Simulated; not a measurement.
All numbers below come from DFT PBE, scalar-relativistic, plane waves, PAW. All cells share a 420 eV cutoff and Γ-centred k meshes spaced about 0.3 Å⁻¹ or finer (0.25 for metals, 2π included). No spin polarisation.

All energies are static (0 K, no zero-point motion).

Compare these two cells of CaF2, each relaxed at this level.

1.

```cif
data_structure
_symmetry_space_group_name_H-M 'P4_2/mnm'
_symmetry_Int_Tables_number 136
_cell_length_a 5.2378
_cell_length_b 5.2378
_cell_length_c 3.5834
_cell_angle_alpha 90.000
_cell_angle_beta 90.000
_cell_angle_gamma 90.000
_cell_volume 98.31
loop_
_atom_site_label
_atom_site_type_symbol
_atom_site_symmetry_multiplicity
_atom_site_Wyckoff_symbol
_atom_site_fract_x
_atom_site_fract_y
_atom_site_fract_z
_atom_site_occupancy
Ca1 Ca 2 a 0.00000 0.00000 0.00000 1
F1 F 4 f 0.30717 0.30717 0.00000 1
```

2.

```cif
data_structure
_symmetry_space_group_name_H-M 'R-3m:H'
_symmetry_Int_Tables_number 166
_cell_length_a 3.6091
_cell_length_b 3.6091
_cell_length_c 17.5339
_cell_angle_alpha 90.000
_cell_angle_beta 90.000
_cell_angle_gamma 120.000
_cell_volume 197.79
loop_
_atom_site_label
_atom_site_type_symbol
_atom_site_symmetry_multiplicity
_atom_site_Wyckoff_symbol
_atom_site_fract_x
_atom_site_fract_y
_atom_site_fract_z
_atom_site_occupancy
Ca1 Ca 3 b 0.66667 0.33333 0.83333 1
F1 F 6 c 0.33333 0.66667 0.77879 1
```

Task: Which form is favoured at zero pressure, and by what margin per atom?

Result: Cell 1 is lower, by 98 meV/atom. Cell 1 has the rutile type, space group P4_2/mnm (No. 136), 16.4 Å³/atom and a gap of 6.77 eV on its mesh; cell 2 has space group R-3m (No. 166), 22.0 Å³/atom and a gap of 6.55 eV. Counting F atoms around Ca (those within 1.25 times the shortest such distance or 1.15 times the sum of covalent radii), cell 1 and cell 2 both have Ca 6. Both come from trial cells of a structure search, whose lowest cell (fluorite type, Fm-3m, 13.9 Å³/atom) lies 36 meV/atom below the lower of the two. The part of the Crystallography Open Database at hand lists CaF2 in space group No. 225, which no cell shown has.

No dispersion correction is applied, so the spacing and binding between layers, chains or molecules are poorly described (R-3m), and this can change margins and order among such cells. Kohn–Sham gaps at this level usually fall short of measured ones. With atoms moved at random, cell 1 came back. Cell 2 had no clear such test and can be a saddle point. Some structure types and database cells were kept out of the candidates from the start, so a known form may be missing.

Timing: 3 of the runs behind this (PBE cell relaxation; inputs of 3 to 6 atoms) took 6 to 21 s of wall time each, on one thread of Intel Xeon at 2.7 GHz. Launch command: `dft run input.yaml --threads 1 --pin off --max-ram 2560MiB --backend cpu --events-out ev --progress --plain --runs-dir out`. The hosts were shared, so the times are rough. The program was a development build.
